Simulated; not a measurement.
A single layer of Ti$_{2}$NCl$_{2}$ after relaxation (a trial structure of the M2XT2 fcc type):

```yaml
crystal:
  lattice:
    - [3.20072, 0.00000, 0.00000]
    - [-1.60036, 2.77190, 0.00000]
    - [0.00000, 0.00000, 35.77061]
  periodic: [true, true, false]
  atoms:
    - { symbol: Ti, position: [0.33333, 0.66667, 0.50367] }
    - { symbol: Ti, position: [0.66667, 0.33333, 0.44683] }
    - { symbol: N, position: [0.00000, 0.00000, 0.47525] }
    - { symbol: Cl, position: [0.66667, 0.33333, 0.55061] }
    - { symbol: Cl, position: [0.33333, 0.66667, 0.39989] }
```

The calculation used DFT PBE+D3(BJ), scalar-relativistic, plane waves, PAW. Plane waves to 420 eV, a k mesh through Γ of 12×12×1 on the computed 5-atom cell and Gaussian smearing (0.10 eV); no spin polarisation. The sheet is isolated along c (Coulomb cut-off).

* Band gap on the sampled k points: none (metal)
* Work function: 4.26 eV
* Bader charges (e): Ti1 1.57, Ti2 1.57, N3 -1.82, Cl4 -0.66, Cl5 -0.66

Path Γ–M–K–Γ, 16 steps a segment; levels in eV from the Fermi level, bands counted among those of the PAW valence electrons:

```
k (1/Å) point band 20  band 21  band 22  band 23  band 24  band 25
  0.000      Γ    -2.94    -0.76    -0.76     0.40     1.20     1.37
  0.071           -2.96    -0.77    -0.73     0.40     1.17     1.37
  0.142           -3.02    -0.80    -0.68     0.40     1.10     1.38
  0.212           -3.11    -0.86    -0.58     0.40     1.04     1.39
  0.283           -3.23    -0.96    -0.47     0.40     0.99     1.40
  0.354           -3.34    -1.09    -0.34     0.41     0.98     1.42
  0.425           -3.46    -1.25    -0.20     0.41     1.00     1.44
  0.496           -3.57    -1.40    -0.04     0.41     1.06     1.47
  0.567           -3.67    -1.56     0.12     0.44     1.15     1.50
  0.637           -3.75    -1.70     0.28     0.49     1.26     1.53
  0.708           -3.83    -1.83     0.43     0.56     1.38     1.57
  0.779           -3.89    -1.94     0.58     0.67     1.50     1.62
  0.850           -3.93    -2.03     0.73     0.79     1.62     1.66
  0.921           -3.97    -2.10     0.85     0.93     1.68     1.69
  0.992           -3.99    -2.15     0.95     1.07     1.70     1.71
  1.062           -4.00    -2.18     1.02     1.17     1.72     1.73
  1.133      M    -4.00    -2.19     1.04     1.22     1.72     1.76
  1.174           -4.03    -2.17     1.03     1.21     1.68     1.79
  1.215           -4.10    -2.12     1.00     1.18     1.64     1.81
  1.256           -4.21    -2.04     0.95     1.14     1.62     1.83
  1.297           -4.35    -1.93     0.89     1.09     1.60     1.85
  1.338           -4.46    -1.81     0.82     1.02     1.60     1.87
  1.379           -4.50    -1.68     0.75     0.95     1.59     1.88
  1.420           -4.53    -1.54     0.67     0.87     1.60     1.89
  1.460           -4.55    -1.40     0.59     0.78     1.60     1.90
  1.501           -4.56    -1.25     0.51     0.69     1.61     1.90
  1.542           -4.57    -1.09     0.42     0.59     1.62     1.90
  1.583           -4.57    -0.92     0.34     0.49     1.64     1.89
  1.624           -4.57    -0.76     0.26     0.38     1.67     1.88
  1.665           -4.56    -0.58     0.18     0.28     1.70     1.87
  1.706           -4.56    -0.41     0.11     0.16     1.73     1.85
  1.747           -4.56    -0.23     0.04     0.05     1.77     1.83
  1.788      K    -4.56    -0.06    -0.06    -0.02     1.81     1.81
  1.869           -4.56    -0.29    -0.15     0.30     1.75     1.79
  1.951           -4.57    -0.51    -0.24     0.63     1.67     1.76
  2.033           -4.57    -0.71    -0.31     0.92     1.59     1.74
  2.115           -4.57    -0.89    -0.36     1.13     1.50     1.72
  2.197           -4.54    -1.04    -0.39     1.23     1.42     1.68
  2.279           -4.48    -1.14    -0.41     1.24     1.34     1.61
  2.360           -4.41    -1.20    -0.42     1.14     1.29     1.50
  2.442           -4.21    -1.21    -0.43     0.98     1.27     1.37
  2.524           -3.99    -1.18    -0.44     0.81     1.24     1.28
  2.606           -3.77    -1.11    -0.45     0.65     1.12     1.30
  2.688           -3.56    -1.02    -0.48     0.53     1.04     1.33
  2.769           -3.37    -0.93    -0.52     0.45     1.01     1.36
  2.851           -3.19    -0.86    -0.59     0.41     1.03     1.37
  2.933           -3.06    -0.80    -0.66     0.40     1.08     1.37
  3.015           -2.97    -0.77    -0.73     0.40     1.16     1.37
  3.096      Γ    -2.94    -0.76    -0.76     0.40     1.20     1.37
```

Spin polarisation was left out, and a magnetic state may lie lower.

Time and hardware: the PBE+D3(BJ) single point behind this (5 atoms in its input) took 37 s (wall time) on 2 threads (processor not recorded). Launch command: `dft run input.yaml --threads 2 --pin off --max-ram 6144MiB --backend cpu --events-out ev --progress --plain --runs-dir out`. The program was a development build.
